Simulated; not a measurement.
# Calculated with an electronic-structure code: VO, relaxation

The command:

```bash
dft run input.yaml --threads 2 --pin off --max-ram 4096MiB --backend cpu --events-out ev --progress --plain --runs-dir out
```

input.yaml:

```yaml
crystal:
  lattice:
    - [4.3271465, 2.16357325, 2.16357325]
    - [2.16357325, 4.3271465, 2.16357325]
    - [2.16357325, 2.16357325, 4.3271465]
  atoms:
    - { symbol: V, position: [0.0, 0.0, 0.0], spin: 3.0 }
    - { symbol: V, position: [0.5, 0.5, 0.5], spin: -3.0 }
    - { symbol: O, position: [0.25, 0.25, 0.25] }
    - { symbol: O, position: [0.75, 0.75, 0.75] }
kpoints:
  mp_grid: { grid: [7, 7, 7], shift: [0, 0, 0] }
magnetization:
  spin_polarized: true
scf:
  occupations: { method: gaussian, width: 0.0819 }
  lower_state_search: "off"
hamiltonian:
  pseudopotentials: { kind: paw }
  xc: pbe
  hubbard:
    projectors: all-electron-ortho-atomic
    sites: [{ species: V, l: d, u_eff: 6.76 }]
basis:
  ecutwfc: 420
  fft_grid_basis: typed
relax:
  max_steps: 80
  cell: { p_target: 0.0 }
output:
  forces: true
  stress: true
  eigenvalues: true
  bader: true
  populations: true
  elf: true
  write_potential: true
  volumetric_format: npy
  dos:
    e_range: [-12, 8]
    de: 0.05
    projected: { site_lists: { O: [O], V: [V] } }
  write_density: true
checkpoint:
  read: saved_state
```

Origin of the cell: a known structure type with other elements, at an estimated volume, so it need not be a known compound.

The saved state is a converged single point of the same cell, with its larger moments on V1 up, V2 down.

Steps («new basis» is an SCF on plane waves selected anew at the same cell):

```
step  ΔF (meV/atom)  max force component (eV/Å)  P (GPa)  volume (Å³)  SCF iterations   step was
   1            0.0                       0.000    20.34        40.51               8   accepted
   2          -59.1                       0.000     5.31        43.45               8   accepted
   3          -64.7                       0.000     0.65        44.73               7   accepted
   4          -64.6                       0.000     0.03        44.91               4   accepted
   5          -72.4                       0.000     1.05        44.91               9  new basis
   6          -72.4                       0.000     0.08        45.20               5   accepted
   7          -72.4                       0.000     0.00        45.23               6   accepted
   8          -72.7                       0.000     0.01        45.23               7  new basis
```

Before:

Space group Fm-3m (No. 225); the run's cell has a = 5.300 Å, b = 5.300 Å, c = 5.300 Å, α = 33.56°, β = 33.56°, γ = 33.56°. Shortest distances: O–V 2.16 Å, V–V 3.06 Å, O–O 3.06 Å.

The relaxed structure.

Space group R-3m (No. 166); the run's cell has a = 5.405 Å, b = 5.405 Å, c = 5.405 Å, α = 34.51°, β = 34.51°, γ = 34.51°. Shortest distances: O–V 2.24 Å, O–O 3.14 Å, V–V 3.14 Å.

```
CELL_PARAMETERS angstrom
4.44371 2.17623 2.17623
2.17623 4.44371 2.17623
2.17623 2.17623 4.44371
ATOMIC_POSITIONS crystal
V 0.00000 0.00000 0.00000
V 0.50000 0.50000 0.50000
O 0.25000 0.25000 0.25000
O 0.75000 0.75000 0.75000
```

```yaml
Free_energy_lowered_by: 72.7 meV/atom
Volume_change: 11.64 %
Final_pressure: 0.01 GPa
Relaxation_steps_listed: 8
Site_moments_at_the_end_small_spheres_which_read_low: V1 +2.4, V2 -2.4 μB
Total_moment: 0.00 μB
```

Caveats: the magnetic state was chosen at the start cell and may not be the lowest after relaxing; the relaxation held the start's symmetry, so the end may be a saddle point.

The run took 66 s on 2 threads of AMD EPYC 7R43 64-Core Processor (Zen 3) (shared host), peak memory 0.55 GiB, from a saved density.
